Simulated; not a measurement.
The calculation used DFT PBE, scalar-relativistic, plane waves, PAW. All cells share a 420 eV cutoff and Γ-centred k meshes spaced at most about 0.3 Å⁻¹ (about 0.25 or finer for metals, 2π included). No spin polarisation.

These are static total energies at zero pressure.

Two forms of Hf4Cl3 were relaxed alike.

A. Space group P-3m1 (No. 164), trigonal, a = 3.356 Å, c = 35.048 Å. Hf on its first site has 3 Cl at 2.63 Å, 3 Hf at 3.06 Å and 6 Hf at 3.36 Å; around Hf on its second site lie 12 Hf at 3.06–3.36 Å; around Hf on its third site lie 3 Cl at 2.62 Å, 3 Hf at 3.02 Å and 6 Hf at 3.36 Å; around Hf on its fourth site lie 3 Cl at 2.62 Å, 3 Hf at 3.02 Å and 6 Hf at 3.36 Å; Cl on its first site has 3 Hf at 2.63 Å; 2 more sites not described.

B. Space group P-3m1 (No. 164), trigonal, a = 3.327 Å, c = 16.791 Å. Hf on its first site has 3 Cl at 2.63 Å, 3 Hf at 3.01 Å and 6 Hf at 3.33 Å; around Hf on its second site lie 3 Cl at 2.92 Å, 3 Hf at 3.01 Å and 6 Hf at 3.33 Å; Cl on a site of symmetry 3m is surrounded by 3 Hf at 2.63 Å and 6 Cl at 3.33 Å; Cl on a site of symmetry -3m is surrounded by 6 Hf at 2.92 Å and 6 Cl at 3.33 Å.

Question: Which is lower in energy, and by how much?

Answer: A is lower, by 182 meV/atom. A has space group P-3m1 (No. 164), 24.4 Å³/atom and no gap on its mesh; B has space group P-3m1 (No. 164), 23.0 Å³/atom and no gap. Counting Cl atoms around Hf (those within 1.25 times the shortest such distance or 1.15 times the sum of covalent radii; a plus sign parts nearer from farther groups; the shortest distance is added where it is long for a bond; a slash parts the counts of unlike sites), A has Hf 3/3+3 from 4.6 Å and B has Hf 3. Both come from invented guesses.

No dispersion correction is applied, so the spacing and binding between layers, chains or molecules are poorly described (P-3m1 at 24.4 Å³/atom, P-3m1 at 23.0 Å³/atom), and this can change margins and order among such cells. These runs have no spin–orbit coupling, which can matter for Hf. In P-3m1 at 23.0 Å³/atom an odd number of electrons in the primitive cell allows no gap without spin; a larger cell or a magnetic state could open one. A magnetic state wasn't ruled out in cells without spin, among them P-3m1 at 23.0 Å³/atom. Cells relaxed within their symmetry can be saddle points.
